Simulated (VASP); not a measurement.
A run of VASP 6.6.1 is set up as follows.

POSCAR

```
Te
1.0
    3.9360508035      0.0000000000      0.0000000000
   -1.9680254018      3.4087199864      0.0000000000
    0.0000000000      0.0000000000     10.7201383673
Te
4
Direct
    0.0000000000      0.0000000000      0.2500000000
    0.0000000000      0.0000000000      0.7500000000
    0.3333333333      0.6666666667      0.7500000000
    0.6666666667      0.3333333333      0.2500000000
```

The input INCAR.step1:

```
SYSTEM = Te
PREC = Accurate
ENCUT = 520
ISMEAR = 0
SIGMA = 0.1
LREAL = .FALSE.
LASPH = .TRUE.
NELM = 100
NBANDS = 20
GGA = PE
ALGO = Normal
EDIFF = 1E-4
LWAVE = .TRUE.
LCHARG = .FALSE.
```

Contents of INCAR.step2:

```
SYSTEM = Te
PREC = Accurate
ENCUT = 520
EDIFF = 1E-7
ISMEAR = 0
SIGMA = 0.1
LREAL = .FALSE.
LASPH = .TRUE.
NELM = 100
ALGO = Normal
ISIF = 2
LWAVE = .FALSE.
LCHARG = .FALSE.
METAGGA = R2SCAN
LMIXTAU = .TRUE.
NBANDS = 20
ISTART = 1
```

The input KPOINTS:

```
Automatic mesh
0
G
  6 6 2
  0 0 0
```

Potentials or basis: VASP PAW PBE potentials, release 64 (Te).

Launch:

```sh
$ cat potpaw_PBE.64/Te/POTCAR > POTCAR
$ cp INCAR.step1 INCAR
$ mpirun -np 1 vasp_std > vasp.out
$ cp INCAR.step2 INCAR
$ mpirun -np 1 vasp_std > vasp.out
```

(1) What does it give for the pressure?

(2) Estimate the band gap on the k mesh.

## Answers

(1) 67.4 GPa.

(2) none (metal or under the smearing width).

Caveat: the pressure on the cell as given is tens of GPa; the PAW data sets were made with another functional, which shifts forces and pressure a little.

The r2SCAN single point behind this (4 atoms in its input) needed 1.7 min on one MPI rank of Intel Xeon Platinum 8488C (Sapphire Rapids). The host was shared with other jobs.
